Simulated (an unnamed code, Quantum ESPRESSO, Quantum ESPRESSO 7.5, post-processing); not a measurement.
# LiH(001): dielectric constant from slabs in a field

Wanted: electronic and ionic screening from finite-field slabs, the first being LiH(001), 5 layers.

Calculated with Quantum ESPRESSO 7.5; plane-wave DFT, LDA, GBRV ultrasoft pseudopotentials (geometry by the unnamed code with PAW datasets; geometry under PBE).

This is a report of a sequence of runs, with most program output left out.

## (1) Set-up

The cell holds 10 atoms: 5 Li and 5 H. Its edges and angles: a = 2.828 Å, b = 2.828 Å, c = 24.000 Å, α = 90.0°, β = 90.0°, γ = 90.0°. It derives from LiH. Vacuum lies along c.

## (2) Geometry from the unnamed code, 5 layers

A relaxation in the unnamed code fixes the structure of this slab for the runs on it.

Input file input.yaml:

```yaml
crystal:
  lattice:
    - [2.8284271247, 0.0, 0.0]
    - [0.0, 2.8284271247, 0.0]
    - [0.0, 0.0, 24.0]
  atoms:
    - { symbol: Li, position: [0.0, 0.0, 0.3333333333] }
    - { symbol: H, position: [0.5, 0.5, 0.3333333333] }
    - { symbol: Li, position: [0.5, 0.5, 0.4166666667] }
    - { symbol: H, position: [0.0, 0.0, 0.4166666667] }
    - { symbol: Li, position: [0.0, 0.0, 0.5] }
    - { symbol: H, position: [0.5, 0.5, 0.5] }
    - { symbol: Li, position: [0.5, 0.5, 0.5833333333] }
    - { symbol: H, position: [0.0, 0.0, 0.5833333333] }
    - { symbol: Li, position: [0.0, 0.0, 0.6666666667] }
    - { symbol: H, position: [0.5, 0.5, 0.6666666667] }
kpoints:
  mp_grid: { grid: [8, 8, 1] }
hamiltonian:
  xc: pbe
scf:
  occupations: { method: fixed }
  convergence: { dr2_threshold: 1.0e-09 }
efield:
  axis: 3
  dipole_correction: true
  ramp_position: 0.97
  ramp_width: 0.04
relax:
  f_tol: 0.003
output:
  write_potential: true
  write_density: true
  volumetric_format: npy
```

Command:

```bash
> dft run input.yaml --threads 4 --pin off --max-ram 8192MiB --backend cpu --events-out ev --progress --plain --runs-dir out
```

Wall time 4.6 s (4 threads of Arm Neoverse V1, shared host); peak memory 0.4 GiB.

Step by step:

| step | energy less that of the first step (eV) | largest force component (eV/Å) |
| --- | --- | --- |
| 1 | 0.0000 | 0.1722 |
| 2 | 0.0279 | 0.2949 |
| 3 | -0.0094 | 0.0127 |
| 4 | -0.0094 | 0.0024 |

Relaxation step 2 was tried and not accepted.

The atoms that moved most (Å):

```csv
atom,dx,dy,dz,length
Li9,0.000,0.000,-0.052,0.052
Li1,0.000,0.000,0.052,0.052
```

Final coordinates:

```cif
data_structure
_symmetry_space_group_name_H-M 'P 1'
_symmetry_Int_Tables_number 1
_cell_length_a 2.8284
_cell_length_b 2.8284
_cell_length_c 24.0000
_cell_angle_alpha 90.000
_cell_angle_beta 90.000
_cell_angle_gamma 90.000
_cell_volume 192.00
loop_
_atom_site_label
_atom_site_type_symbol
_atom_site_fract_x
_atom_site_fract_y
_atom_site_fract_z
_atom_site_occupancy
Li1 Li 0.00000 0.00000 0.33548 1
H2 H 0.50000 0.50000 0.33316 1
Li3 Li 0.50000 0.50000 0.41659 1
H4 H 0.00000 0.00000 0.41685 1
Li5 Li 0.00000 0.00000 0.50000 1
H6 H 0.50000 0.50000 0.50000 1
Li7 Li 0.50000 0.50000 0.58341 1
H8 H 0.00000 0.00000 0.58315 1
Li9 Li 0.00000 0.00000 0.66452 1
H10 H 0.50000 0.50000 0.66684 1
```

This step gave:

```
free energy                                                     : -1106.6395 eV
gap by band count                                               : 2.341 eV
symmetry operations                                             : 8
dipole along the normal                                         : 1.44e-5 e·Å
valence top, on the run's zero                                  : -1.884 eV
vacuum level at the upper face over the valence top of the mesh : 4.091 eV
vacuum level at the lower face over the valence top of the mesh : 4.091 eV
```

## (3) SCF with pw.x, 5 layers: no field

The slab without a field is the reference for all differences.

Level of this step: plane-wave DFT, LDA, GBRV ultrasoft pseudopotentials (Quantum ESPRESSO 7.5).

Input file n5.f0.in:

```
&control
  prefix = 'n5.f0'
  outdir = './out'
  pseudo_dir = './pseudo'
  calculation = 'scf'
  tprnfor = .true.
  tefield = .true.
  dipfield = .true.
/
&system
  ibrav = 0
  nat = 10
  ntyp = 2
  ecutwfc = 40
  ecutrho = 200
  occupations = 'fixed'
  edir = 3
  emaxpos = 0.97
  eopreg = 0.04
  eamp = 0.0
/
&electrons
  conv_thr = 1e-10
  mixing_beta = 0.5
  electron_maxstep = 120
/
ATOMIC_SPECIES
  Li  6.9400  li_lda_v1.4.uspp.F.UPF
  H   1.0080  h_lda_v1.4.uspp.F.UPF
CELL_PARAMETERS angstrom
  2.82842712470000 0.00000000000000 0.00000000000000
  0.00000000000000 2.82842712470000 0.00000000000000
  0.00000000000000 0.00000000000000 24.00000000000000
ATOMIC_POSITIONS crystal
  Li  0.000000000000 0.000000000000 0.335481629315
  H   0.500000000000 0.500000000000 0.333157298721
  Li  0.500000000000 0.500000000000 0.416594117981
  H   -0.000000000000 0.000000000000 0.416850447819
  Li  -0.000000000000 0.000000000000 0.499999968478
  H   0.500000000000 0.500000000000 0.500000070519
  Li  0.500000000000 0.500000000000 0.583405803976
  H   -0.000000000000 0.000000000000 0.583149634308
  Li  0.000000000000 0.000000000000 0.664518293867
  H   0.500000000000 0.500000000000 0.666842735015
K_POINTS automatic
  8 8 1 0 0 0
```

Command:

```bash
> OMP_NUM_THREADS=1 mpirun -n 4 pw.x -nk 4 -in n5.f0.in > n5.f0.out
```

This step gave:

* free energy: -1054.8499 eV
* dipole along the normal: 0 e·Å
* valence top, on the run's zero: -1.980 eV

The run needed 19 iterations to bring the estimated error under 1e-10 Ry; the largest force on any atom, held or free, is 0.09 eV/Å.

## (4) Electrostatic potential, 5 layers

The vacuum level is read from the electrostatic potential (plot_num = 11), averaged over planes.

Input file n5.f0.pot.in:

```
&inputpp
  prefix = 'n5.f0'
  outdir = './out'
  filplot = 'n5.f0.pot.dat'
  plot_num = 11
/
```

Command:

```bash
> OMP_NUM_THREADS=1 mpirun -n 4 pp.x -in n5.f0.pot.in > n5.f0.pot.out
```

Read from the output:

```
slope of the potential above                                          : 3.32e-5 eV/Å
upper vacuum line continued to the top atoms, over the valence top    : 4.185 eV
slope of the potential below                                          : -2.47e-5 eV/Å
lower vacuum line continued to the bottom atoms, over the valence top : 4.185 eV
vacuum level at the upper face over the valence top of the mesh       : 4.185 eV
vacuum level at the lower face over the valence top of the mesh       : 4.185 eV
```

The potential energy, planar mean oscillates, so the rows of the table below give means over windows of 2 Å about each position, cut where the curve ends. Its maxima inside the range that stand out by 2 % of the span (Å: eV): 9.0: 2.20, 11.0: 2.23, 13.0: 2.23, 15.0: 2.2. Its minima: 8.0: -3.20, 10.0: -3.29, 12.0: -3.33, 14.0: -3.29, 16.0: -3.20.

Electrostatic potential energy of an electron, with the sawtooth; zero at the highest filled level of the SCF mesh. Table of potential energy, planar mean by z; means over each step:

```
z (Å)  potential energy, planar mean (eV)
 1.00                                4.18
 3.00                                4.18
 5.00                                4.17
 7.00                                2.04
 9.00                              -0.215
11.00                              -0.193
13.00                              -0.193
15.00                              -0.215
17.00                                2.04
19.00                                4.17
21.00                                4.18
23.00                                4.19
```

The vacuum is flat to 0.1 meV/Å, so its level is well defined. Inside the slab the curve depends on the local part of the pseudopotentials; only the vacuum level has a meaning of its own.

## (5) SCF with pw.x, 5 layers: field 0.1 V/Å

With the ions clamped, only the electrons screen the field of 0.1 V/Å.

n5.f1.in is the input of step 3 with these lines changed:

```diff
@@ -1,3 +1,3 @@
 &control
-  prefix = 'n5.f0'
+  prefix = 'n5.f1'
   outdir = './out'
@@ -19,3 +19,3 @@
   eopreg = 0.04
-  eamp = 0.0
+  eamp = 0.00194469
 /
```

Command:

```bash
> OMP_NUM_THREADS=1 mpirun -n 4 pw.x -nk 4 -in n5.f1.in > n5.f1.out
```

Read from the output:

- free energy: -1054.8518 eV
- dipole along the normal: 0.03783 e·Å
- valence top, on the run's zero: -1.889 eV

## (6) Potential by pp.x, 5 layers

Input file n5.f1.pot.in:

```
&inputpp
  prefix = 'n5.f1'
  outdir = './out'
  filplot = 'n5.f1.pot.dat'
  plot_num = 11
/
```

Command:

```bash
> OMP_NUM_THREADS=1 mpirun -n 4 pp.x -in n5.f1.pot.in > n5.f1.pot.out
```

Read from the output:

```
slope of the potential above                                          : 0.1000 eV/Å
upper vacuum line continued to the top atoms, over the valence top    : 4.084 eV
slope of the potential below                                          : 0.09997 eV/Å
lower vacuum line continued to the bottom atoms, over the valence top : 4.138 eV
```

The slope in the vacuum is 0.100 eV/Å for an applied 0.10 V/Å, as it should be.

Each curve counts from the valence top of its own run.

The potential energy (potential at 0.0 V/Å) oscillates, so the rows of the table below give means over windows of 2 Å about each position, cut where the curve ends. Its maxima inside the range that stand out by 2 % of the span (Å: eV): 9.0: 2.20, 11.0: 2.23, 13.0: 2.23, 15.0: 2.2. Its minima: 8.0: -3.20, 10.0: -3.29, 12.0: -3.33, 14.0: -3.29, 16.0: -3.20.

The runs together. Table of potential energy by z; means over each step:

| z (Å) | potential at 0.0 V/Å (eV) | potential at 0.1 V/Å (eV) |
| --- | --- | --- |
| 1.00 | 4.18 | 3.46 |
| 3.00 | 4.18 | 3.64 |
| 5.00 | 4.17 | 3.82 |
| 7.00 | 2.04 | 1.85 |
| 9.00 | -0.215 | -0.354 |
| 11.00 | -0.193 | -0.289 |
| 13.00 | -0.193 | -0.247 |
| 15.00 | -0.215 | -0.227 |
| 17.00 | 2.04 | 2.08 |
| 19.00 | 4.17 | 4.37 |
| 21.00 | 4.18 | 4.58 |
| 23.00 | 4.19 | 4.62 |

## (7) Clamped-ion dielectric constant from the field inside the slab, 5 layers

This step gave:

* change of slope in the vacuum: 0.09999 eV/Å
* polarisability a cell: 5.448 Å³
* sheet polarisability 4πα/A: 8.557 Å
* change of slope inside: 0.02119 eV/Å
* dielectric constant: 4.718

Running mean over one layer period, set to zero at the slab's centre. The change of the potential energy, second field less first by z:

z (Å), change of the potential energy, second field less first (eV) and a bar from the least value:
```
        0     -0.185 ###########
        1     -0.648 
        2     -0.571 ##
        3     -0.471 ####
        4     -0.371 #######
        5     -0.272 #########
        6     -0.180 ###########
        7     -0.113 #############
        8     -0.083 ##############
        9     -0.063 ##############
       10     -0.043 ###############
       11     -0.021 ###############
       12      0.000 ################
       13      0.021 ################
       14      0.043 #################
       15      0.063 #################
       16      0.083 ##################
       17      0.114 ###################
       18      0.182 ####################
       19      0.275 #######################
       20      0.374 #########################
       21      0.473 ############################
       22      0.573 ##############################
       23      0.464 ###########################
```

ε = 0.1000 / 0.0212 = 4.72.

## (8) Relaxation with pw.x, 5 layers: ions relaxed in a field of 0.0 V/Å

For the ionic share, the slab is first relaxed tightly without a field, by the same code.

n5.r0.in is the input of step 5 with these lines changed:

```diff
@@ -1,9 +1,11 @@
 &control
-  prefix = 'n5.f1'
+  prefix = 'n5.r0'
   outdir = './out'
   pseudo_dir = './pseudo'
-  calculation = 'scf'
-  tprnfor = .true.
+  nstep = 30
+  forc_conv_thr = 5e-05
+  calculation = 'relax'
   tefield = .true.
   dipfield = .true.
+  etot_conv_thr = 1e-07
 /
@@ -19,3 +21,3 @@
   eopreg = 0.04
-  eamp = 0.00194469
+  eamp = 0.0
 /
@@ -25,2 +27,4 @@
   electron_maxstep = 120
+/
+&ions
 /
```

Command:

```bash
> OMP_NUM_THREADS=1 mpirun -n 4 pw.x -nk 4 -in n5.r0.in > n5.r0.out
```

The steps of the relaxation (22 of 29):

```
step  energy less that of the first step (eV)  largest force (eV/Å)
   1                                   0.0000                0.0857
   2                                  -0.0004                0.0830
   4                                  -0.0016                0.0758
   5                                  -0.0025                0.0695
   6                                  -0.0039                0.0602
   8                                  -0.0078                0.0393
   9                                  -0.0097                0.0548
  10                                  -0.0104                0.0677
  12                                  -0.0119                0.0690
  13                                  -0.0135                0.0669
  14                                  -0.0157                0.0566
  16                                  -0.0173                0.0224
  17                                  -0.0174                0.0134
  18                                  -0.0174                0.0075
  20                                  -0.0174                0.0020
  21                                  -0.0174                0.0039
  22                                  -0.0174                0.0022
  24                                  -0.0174                0.0032
  25                                  -0.0174                0.0033
  26                                  -0.0174                0.0029
  28                                  -0.0174                0.0016
  29                                  -0.0174                0.0008
```

The atoms that moved most (Å):

```csv
atom,dx,dy,dz,length
H10,0.000,0.000,-0.123,0.123
H2,0.000,0.000,0.123,0.123
Li1,0.000,0.000,0.112,0.112
Li9,0.000,0.000,-0.112,0.112
Li3,0.000,0.000,0.061,0.061
Li7,0.000,0.000,-0.061,0.061
H8,0.000,0.000,-0.059,0.059
H4,0.000,0.000,0.059,0.059
```

The relaxed structure:

```xyz
10
Lattice="2.8284 0.0000 0.0000 0.0000 2.8284 0.0000 0.0000 0.0000 24.0000" Properties=species:S:1:pos:R:3
Li    0.0000    0.0000    8.1635
H     1.4142    1.4142    8.1186
Li    1.4142    1.4142   10.0591
H     0.0000    0.0000   10.0635
Li    0.0000    0.0000   12.0000
H     1.4142    1.4142   12.0000
Li    1.4142    1.4142   13.9409
H     0.0000    0.0000   13.9365
Li    0.0000    0.0000   15.8365
H     1.4142    1.4142   15.8814
```

The relaxation lowers the energy by 2 meV an atom.

Read from the output:

```
free energy                    : -1054.8673 eV
dipole along the normal        : 0 e·Å
valence top, on the run's zero : -2.018 eV
```

## (9) Potential by pp.x, 5 layers

Input file n5.r0.pot.in:

```
&inputpp
  prefix = 'n5.r0'
  outdir = './out'
  filplot = 'n5.r0.pot.dat'
  plot_num = 11
/
```

Command:

```bash
> OMP_NUM_THREADS=1 mpirun -n 4 pp.x -in n5.r0.pot.in > n5.r0.pot.out
```

Read from the output:

| Quantity | Value |
| --- | --- |
| slope of the potential above | 3.69e-5 eV/Å |
| upper vacuum line continued to the top atoms, over the valence top | 4.206 eV |
| slope of the potential below | -2.64e-5 eV/Å |
| lower vacuum line continued to the bottom atoms, over the valence top | 4.206 eV |
| vacuum level at the upper face over the valence top of the mesh | 4.206 eV |
| vacuum level at the lower face over the valence top of the mesh | 4.206 eV |

## (10) Relaxing the ions, 5 layers: ions relaxed in a field of 0.1 V/Å

Then it is relaxed in the field: cations and anions move against each other.

n5.r1.in is the input of step 8 with these lines changed:

```diff
@@ -1,3 +1,3 @@
 &control
-  prefix = 'n5.r0'
+  prefix = 'n5.r1'
   outdir = './out'
@@ -21,3 +21,3 @@
   eopreg = 0.04
-  eamp = 0.0
+  eamp = 0.00194469
 /
```

Command:

```bash
> OMP_NUM_THREADS=1 mpirun -n 4 pw.x -nk 4 -in n5.r1.in > n5.r1.out
```

Numbers from this step:

```
free energy                    : -1054.8695 eV
dipole along the normal        : 0.04339 e·Å
valence top, on the run's zero : -1.987 eV
```

Against the field-free geometry the cations move by +0.0029 Å and the anions by -0.0029 Å along the field, on average.

## (11) Electrostatic potential, 5 layers

Input file n5.r1.pot.in:

```
&inputpp
  prefix = 'n5.r1'
  outdir = './out'
  filplot = 'n5.r1.pot.dat'
  plot_num = 11
/
```

Command:

```bash
> OMP_NUM_THREADS=1 mpirun -n 4 pp.x -in n5.r1.pot.in > n5.r1.pot.out
```

Numbers from this step:

```
slope of the potential above                                          : 0.1000 eV/Å
upper vacuum line continued to the top atoms, over the valence top    : 4.087 eV
slope of the potential below                                          : 0.09997 eV/Å
lower vacuum line continued to the bottom atoms, over the valence top : 4.292 eV
```

The slope in the vacuum is 0.100 eV/Å for an applied 0.10 V/Å, as it should be.

## (12) Relaxed-ion response of the slab in a field, 5 layers

Read from the output:

- polarisability a cell: 6.248 Å³
- sheet polarisability 4πα/A: 9.815 Å
- change of slope inside: 0.008728 eV/Å
- dielectric constant: 11.46

Running mean over one layer period, set to zero at the slab's centre. The change of the potential energy, second field less first by z:

z (Å), change of the potential energy, second field less first (eV) and a bar from the least value:
```
        0     -0.169 ###########
        1     -0.587 
        2     -0.508 ##
        3     -0.408 #####
        4     -0.308 ########
        5     -0.209 ##########
        6     -0.114 #############
        7     -0.043 ###############
        8     -0.026 ###############
        9     -0.025 ###############
       10     -0.019 ################
       11     -0.010 ################
       12      0.000 ################
       13      0.008 ################
       14      0.020 #################
       15      0.024 #################
       16      0.029 #################
       17      0.052 #################
       18      0.117 ###################
       19      0.212 ######################
       20      0.311 #########################
       21      0.411 ###########################
       22      0.511 ##############################
       23      0.419 ###########################
```

With free ions the inner slope is small and wavy, so this ratio hangs on the window of the fit and is not taken as the result.

ε = 0.1000 / 0.0087 = 11.46.

## (13) Relaxation with the unnamed code, 9 layers

Level of this step: plane-wave DFT, PBE, unnamed-code PAW (unnamed code).

System of this step: LiH(001), 9 layers. The cell holds 18 atoms: 9 Li and 9 H. Cell: a = 2.828 Å, b = 2.828 Å, c = 32.000 Å, α = 90.0°, β = 90.0°, γ = 90.0°. It derives from LiH. Vacuum lies along c.

input.yaml, the sections that differ from step 2:

```yaml
crystal:
  lattice:
    - [2.8284271247, 0.0, 0.0]
    - [0.0, 2.8284271247, 0.0]
    - [0.0, 0.0, 32.0]
  atoms:
    - { symbol: Li, position: [0.0, 0.0, 0.25] }
    - { symbol: H, position: [0.5, 0.5, 0.25] }
    - { symbol: Li, position: [0.5, 0.5, 0.3125] }
    - { symbol: H, position: [0.0, 0.0, 0.3125] }
    - { symbol: Li, position: [0.0, 0.0, 0.375] }
    - { symbol: H, position: [0.5, 0.5, 0.375] }
    - { symbol: Li, position: [0.5, 0.5, 0.4375] }
    - { symbol: H, position: [0.0, 0.0, 0.4375] }
    - { symbol: Li, position: [0.0, 0.0, 0.5] }
    - { symbol: H, position: [0.5, 0.5, 0.5] }
    - { symbol: Li, position: [0.5, 0.5, 0.5625] }
    - { symbol: H, position: [0.0, 0.0, 0.5625] }
    - { symbol: Li, position: [0.0, 0.0, 0.625] }
    - { symbol: H, position: [0.5, 0.5, 0.625] }
    - { symbol: Li, position: [0.5, 0.5, 0.6875] }
    - { symbol: H, position: [0.0, 0.0, 0.6875] }
    - { symbol: Li, position: [0.0, 0.0, 0.75] }
    - { symbol: H, position: [0.5, 0.5, 0.75] }
# kpoints, hamiltonian, scf, efield, relax, output: as in step 2
```

Command:

```bash
> dft run input.yaml --threads 4 --pin off --max-ram 8192MiB --backend cpu --events-out ev --progress --plain --runs-dir out
```

Run time: 9.7 s. Hardware: 4 threads; peak memory 0.53 GiB; 37 s of CPU time.

Step by step:

| step | energy less that of the first step (eV) | largest force component (eV/Å) |
| --- | --- | --- |
| 1 | 0.0000 | 0.1711 |
| 2 | 0.0294 | 0.2967 |
| 3 | -0.0093 | 0.0108 |
| 4 | -0.0094 | 0.0003 |

Relaxation step 2 was tried and not accepted.

Forces are held to the 8 operations that the run works with; a distortion that breaks them can't arise in this run.

The atoms that moved most (Å):

```
atom     dx     dy      dz  length
Li17  0.000  0.000  -0.044   0.044
 Li1  0.000  0.000   0.044   0.044
 H18  0.000  0.000   0.011   0.011
  H2  0.000  0.000  -0.011   0.011
 Li3  0.000  0.000  -0.010   0.010
Li15  0.000  0.000   0.010   0.010
 H14  0.000  0.000   0.007   0.007
  H6  0.000  0.000  -0.007   0.007
```

Read from the output:

- free energy: -1992.2066 eV
- gap by band count: 2.388 eV
- dipole along the normal: -3.66e-7 e·Å
- valence top, on the run's zero: -1.107 eV
- vacuum level at the upper face over the valence top of the mesh: 4.100 eV
- vacuum level at the lower face over the valence top of the mesh: 4.100 eV

(Continued in part 2 of 2.)

[Logs are printed without paths, hosts, clocks, repeated set-up lines and the standing remarks that a program may print on its own settings, such as how far it seeks lower states.]

[Hosts, paths, dates, database ids (printed as entryN), source tags and the programs' standing remarks are cut or masked in the printed files.]

[Maps of the electrostatic potential energy from the unnamed code leave out the sawtooth potential of an applied field or a dipole correction, so their vacuum need not be flat; planar profiles and work functions include it.]
